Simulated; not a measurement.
## rocksalt-structured LuSe

**The experiment.** The Crystallography Open Database holds a cell as deposited of cubic LuSe (space group Fm-3m), temperature not stated (1964): a = 5.576 Å, 21.67 Å³/atom.

Method: r²SCAN, scalar-relativistic; no spin polarisation; PAW, 500 eV, 10×10×10 k-mesh, Gaussian smearing of 0.05 eV; PAW files: the program's generated set soft_2.

```yaml
crystal:
  lattice:
    - [0.00000, 2.80301, 2.80301]
    - [2.80301, 0.00000, 2.80301]
    - [2.80301, 2.80301, 0.00000]
  atoms:
    - { symbol: Lu, position: [0.50000, 0.50000, 0.50000] }
    - { symbol: Se, position: [0.00000, 0.00000, 0.00000] }
```

The start was a prototype's sites filled with these elements; the Crystallography Open Database holds the compound in this structure.

The cell above was scaled in volume, its shape and atoms being fixed by the lattice's symmetry. Energies are counted from the cell above.

Cell and atoms are those of this level's equilibrium.

```
V (Å³/atom)  ΔE (meV/atom)  P from the stress (GPa)
     21.142          10.84                     4.09
     21.583           2.62                     1.94
     22.023           0.00                     0.00
     22.463           2.44                    -1.75
     22.904           9.44                    -3.32
     23.565          27.48                    -5.35
```

Question: Do the energies and the pressures agree? Compare −ΔE/ΔV between neighbouring points (1 meV/Å³ = 0.1602 GPa) with the mean of their pressures.

Answer: 
```json
{"interval (Å³/atom)": "21.14 to 21.58", "−ΔE/ΔV (GPa)": "3.0", "mean P (GPa)": "3.0"}
{"interval (Å³/atom)": "21.58 to 22.02", "−ΔE/ΔV (GPa)": "1.0", "mean P (GPa)": "1.0"}
{"interval (Å³/atom)": "22.02 to 22.46", "−ΔE/ΔV (GPa)": "-0.9", "mean P (GPa)": "-0.9"}
{"interval (Å³/atom)": "22.46 to 22.90", "−ΔE/ΔV (GPa)": "-2.5", "mean P (GPa)": "-2.5"}
{"interval (Å³/atom)": "22.90 to 23.56", "−ΔE/ΔV (GPa)": "-4.4", "mean P (GPa)": "-4.3"}
```
They differ by 0.04 GPa at most.

Question: What do the two routes give for V0, B0 and B0′?

Answer: A third-order Birch–Murnaghan fit of the energies: V0 = 22.02 Å³/atom, B0 = 92 GPa, B0′ = 4.2. A polynomial of P in ln V, with B = −dP/d ln V at P = 0: V0 = 22.02 Å³/atom, B0 = 92 GPa, B0′ = 4.3.

B0·V0 = 91.8 GPa × 22.02 Å³ = 12.62 eV/atom sets the scale: near the minimum ΔE ≈ ½ B0 V0 x², with x = V/V0 − 1, and a pressure of 0.9 GPa squeezes the volume by about 1 %. At the ends of the curve: x = −4.0 % predicts 10.1 meV/atom and the run gives 10.8; x = +7.0 % predicts 30.9 meV/atom and the run gives 27.5. Compression costs more and expansion less than the parabola says, since the crystal stiffens as it shrinks; B0′ measures that.

**Comparison.** The computed cell (5.606 Å, 22.02 Å³/atom) differs from the database's by +1.6 % in volume, about +0.5 % in length. The static lattice lacks zero-point motion and thermal expansion, roughly 0.6 to 1.5 % in volume at 300 K (room temperature assumed) by Grüneisen's rule, γ·3k_BT/(B0·V0) with γ of 1 to 2.5, so this level's own overestimate is larger than the figure, nearer 2.2 to 3.2 %.

For elements this heavy, spin–orbit coupling would shift levels and gaps; it isn't included here. The cell is a metal with an odd number of electrons, and spin polarisation wasn't tried.

Timing: 6 of the runs behind this (r2SCAN single point; inputs of 2 atoms) took 3.2 to 16 s of wall time each (median 4.9 s), on 2 threads of AMD EPYC 7R43 (Zen 3). Launch command: `dft run input.yaml --threads 2 --pin off --max-ram 3072MiB --backend cpu --events-out ev --progress --plain --runs-dir out`. The hosts were shared, and the program was a development build.
